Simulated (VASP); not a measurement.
# AlAs in VASP: how settings move the PBE single point

Aim: see what changed inputs do to the PBE single point of AlAs in the zincblende structure, under +1.0 % strain along z alone.

Program: VASP 6.6.1. PAW datasets, plane waves. (Simulation; spin polarisation is off.)

**1. The structure to begin with**

The cell comes from an earlier relaxation with r2SCAN in another program, then strained, with the atoms relaxed again.

Space group I-4m2 (No. 119), tetragonal; a = 4.015 Å, c = 5.735 Å in the conventional setting, 23.11 Å³ an atom. Around Al lie 4 As at 2.47 Å; around As lie 4 Al at 2.47 Å.

As a file:

```
CELL_PARAMETERS angstrom
0.00000 2.83892 2.86731
2.83892 0.00000 2.86731
2.83892 2.83892 0.00000
ATOMIC_POSITIONS crystal
Al 0.00000 0.00000 0.00000
As 0.25000 0.25000 0.25000
```

**2. The reference run**

INCAR reads:

```
ENCUT = 520.000000
SIGMA = 0.020000
EDIFF = 1.00e-07
GGA = PE
PREC = Accurate
IBRION = -1
ISIF = 2
ISMEAR = -1
NBANDS = 11
NELM = 120
NSW = 0
LASPH = .TRUE.
LCHARG = .FALSE.
LWAVE = .FALSE.
LREAL = .FALSE.
```

KPOINTS reads:

```
KPOINTS created by Atomic Simulation Environment
0
Gamma
8 8 8
0 0 0
```

POSCAR reads:

```
Al As
 1.0000000000000000
     0.0000000000000000    2.8389246376999999    2.8673138841000001
     2.8389246376999999    0.0000000000000000    2.8673138841000001
     2.8389246376999999    2.8389246376999999    0.0000000000000000
 Al  As
   1   1
Cartesian
  0.0000000000000000  0.0000000000000000  0.0000000000000000
  1.4194623188500000  1.4194623188500000  1.4336569420499998
```

A file KPOINTS_OPT adds named points for the levels; it doesn't enter the self-consistent loop.

Potentials: the recommended PBE PAW datasets, 8 valence electrons.

On the command line:

```sh
$ mpirun -np 1 vasp_std
```

**3. Try 1**

INCAR, as its differences from that of step 2:

```diff
@@ -2,3 +2,2 @@
 SIGMA = 0.020000
-EDIFF = 1.00e-07
 GGA = PE
@@ -15 +14,2 @@
 LREAL = .FALSE.
+EDIFF = 1e-09
```

KPOINTS is that of step 2.

POSCAR is that of step 2.

**4. Try 2**

INCAR, as its differences from that of step 2:

```diff
@@ -3,3 +3,2 @@
 EDIFF = 1.00e-07
-GGA = PE
 PREC = Accurate
@@ -15 +14,2 @@
 LREAL = .FALSE.
+GGA = AM
```

KPOINTS is that of step 2.

POSCAR is that of step 2.

**5. Try 3**

INCAR, as its differences from that of step 2:

```diff
@@ -9,3 +9,2 @@
 NBANDS = 11
-NELM = 120
 NSW = 0
@@ -14,2 +13,3 @@
 LWAVE = .FALSE.
-LREAL = .FALSE.
+LREAL = .TRUE.
+NELM = 74
```

KPOINTS is that of step 2.

POSCAR is that of step 2.

**6. Try 4**

INCAR, as its differences from that of step 2:

```diff
@@ -9,3 +9,2 @@
 NBANDS = 11
-NELM = 120
 NSW = 0
@@ -15 +14,5 @@
 LREAL = .FALSE.
+NELM = 79
+IMIX = 1
+AMIX = 1.5
+BMIX = 0.0001
```

KPOINTS is that of step 2.

POSCAR is that of step 2.

Q: Predict the outcome of this session. Wanted: for each run, changed; ending; energy change; pressure; electronic steps; usable.

As calculated:

| run | changed | ending | energy change (meV/atom) | pressure (GPa) | gap on the mesh (eV; negative: overlap) | electronic steps | time | usable |
| --- | --- | --- | --- | --- | --- | --- | --- | --- |
| ref. | – | converged | 0 | 1.3 | 1.44 | 14 | 25 s | yes |
| 1 | EDIFF = 1e-09 | converged | 0.0 | 1.3 | 1.44 | 17 | 32 s | yes |
| 2 | GGA = AM | converged | – | -0.3 | 1.39 | 14 | 25 s | yes |
| 3 | LREAL = .TRUE., NELM = 74 | converged | -0.8 | 1.5 | 1.44 | 14 | 34 s | yes |
| 4 | IMIX = 1, AMIX = 1.5, BMIX = 0.0001 | not converged | – | – | – | 79 | 3.1 min | no |

What this shows: Of 4 altered inputs, 1 gave no result, 3 gave usable results. Among the usable ones with comparable energies, «LREAL = .TRUE., NELM = 74» moves the energy most, by -0.8 meV/atom.

Run times: 5 timed runs behind this (inputs of 2 atoms; 1 unconverged or failed) lasted 25 s to 3.1 min of wall time each (median 32 s), on one MPI rank of Intel Xeon Platinum 8488C. For example: PBE single point, 25 s. The hosts were shared with other jobs, which can slow a run.
